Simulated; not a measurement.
The calculation used DFT PBE, scalar-relativistic, plane waves, PAW, and for the lanthanide a 4f-in-core norm-conserving potential. Settings: cutoff 690 eV, Γ-centred meshes spaced at most about 0.3 Å⁻¹, and about 0.25 Å⁻¹ or finer for metals (2π included), Gaussian smearing. No spin polarisation in the final relaxations.

These are static total energies at zero pressure. All come from trial cells, and lower structures may exist.

Question: Order these relaxed structures of SmSc2As3 by energy, lowest first, with the energy over the lowest of them.
A. Space group P-4m2 (No. 115), tetragonal, a = 3.982 Å, c = 8.332 Å. Sm has 4 As at 2.82 Å, 4 As at 3.32 Å and 4 Sc at 3.57 Å; Sc has 5 As at 2.71–2.83 Å, 2 As at 3.57 Å and 2 Sm at 3.57 Å; As on a site of symmetry 2mm is surrounded by 5 Sc at 2.71–2.83 Å, 2 As at 3.32 Å and 2 Sm at 3.32 Å; around As on a site of symmetry -4m2 lie 4 Sm at 2.82 Å and 4 As at 3.32 Å.
B. Space group P6/mmm (No. 191), hexagonal, a = 6.546 Å, c = 3.766 Å. Around Sm lie 2 Sm at 3.77 Å, 12 As at 3.78 Å and 6 Sc at 3.78 Å; around Sc lie 6 As at 2.67 Å, 5 Sc at 3.77–3.78 Å and 3 Sm at 3.78 Å; around As lie 4 Sc at 2.67 Å, 4 As at 3.27 Å, 2 As at 3.77 Å and 4 Sm at 3.78 Å.

Answer: A (0 meV/atom), B (329 meV/atom). Forms: A P-4m2; B P6/mmm. Counting As atoms around Sc and Sm (those within 1.25 times the shortest such distance or 1.15 times the sum of covalent radii, 1.27 where that leaves under three; a plus sign parts nearer from farther groups; the shortest distance is added where it exceeds 1.18 times the sum of covalent radii): A has Sm 4+4, Sc 5; B has Sm 12 from 3.8 Å, Sc 6.

Cells relaxed within their symmetry can be saddle points. Some types were kept out of the candidates beforehand, so the set may lack a known form.

The lanthanide is trivalent by construction, without f bands, f moments or other valences.

Run times: of two of the runs behind this (PBE cell relaxation; inputs of 6 atoms), the shorter took 87 s of wall time and the longer 7.3 min, on one thread of Arm Neoverse V1. Launch command: `dft run input.yaml --threads 1 --pin off --max-ram 2560MiB --backend cpu --events-out ev --progress --plain --runs-dir out`. The hosts were shared, so the times are rough. The program was a development build.
